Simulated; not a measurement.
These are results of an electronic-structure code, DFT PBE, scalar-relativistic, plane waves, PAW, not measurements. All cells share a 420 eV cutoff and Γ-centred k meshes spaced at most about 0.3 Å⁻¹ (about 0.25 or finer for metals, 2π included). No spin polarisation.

These are static total energies at zero pressure.

**Question.** Order these relaxed structures of Al2VN3 by energy, lowest first, with the energy over the lowest of them.
A.

```cif
data_structure
_symmetry_space_group_name_H-M 'P2_1/m'
_symmetry_Int_Tables_number 11
_cell_length_a 4.9654
_cell_length_b 2.8494
_cell_length_c 7.2460
_cell_angle_alpha 90.000
_cell_angle_beta 90.683
_cell_angle_gamma 90.000
_cell_volume 102.51
loop_
_atom_site_label
_atom_site_type_symbol
_atom_site_symmetry_multiplicity
_atom_site_Wyckoff_symbol
_atom_site_fract_x
_atom_site_fract_y
_atom_site_fract_z
_atom_site_occupancy
Al1 Al 2 e 0.08498 0.75000 0.34082 1
Al2 Al 2 e 0.57753 0.25000 0.33325 1
V1 V 2 e 0.22016 0.25000 0.00223 1
N1 N 2 e 0.08848 0.75000 0.81451 1
N2 N 2 e 0.58824 0.25000 0.82681 1
N3 N 2 e 0.25199 0.25000 0.50003 1
```

B.

```cif
data_structure
_symmetry_space_group_name_H-M 'P-6m2'
_symmetry_Int_Tables_number 187
_cell_length_a 2.8091
_cell_length_b 2.8091
_cell_length_c 7.7669
_cell_angle_alpha 90.000
_cell_angle_beta 90.000
_cell_angle_gamma 120.000
_cell_volume 53.08
loop_
_atom_site_label
_atom_site_type_symbol
_atom_site_symmetry_multiplicity
_atom_site_Wyckoff_symbol
_atom_site_fract_x
_atom_site_fract_y
_atom_site_fract_z
_atom_site_occupancy
Al1 Al 2 i 0.66667 0.33333 0.66620 1
V1 V 1 e 0.66667 0.33333 0.00000 1
N1 N 2 h 0.33333 0.66667 0.83089 1
N2 N 1 d 0.33333 0.66667 0.50000 1
```

**Answer.** A (0 meV/atom), B (327 meV/atom). Forms: A P2_1/m; B P-6m2. Counting N atoms around Al and V (those within 1.25 times the shortest such distance or 1.15 times the sum of covalent radii): A has Al 6, V 6; B has Al 6, V 6. Origin: A, invented, then shaken at random and relaxed again; B, invented. Shaken at random and relaxed again, B falls into a cell with space group R3m (No. 160), 0.38 eV/atom lower and the lowest form computed, so it is a saddle point or a shallow minimum.

Cells without such a test can be saddle points. Some structure types and database cells were kept out of the candidates from the start, so a known form may be missing.
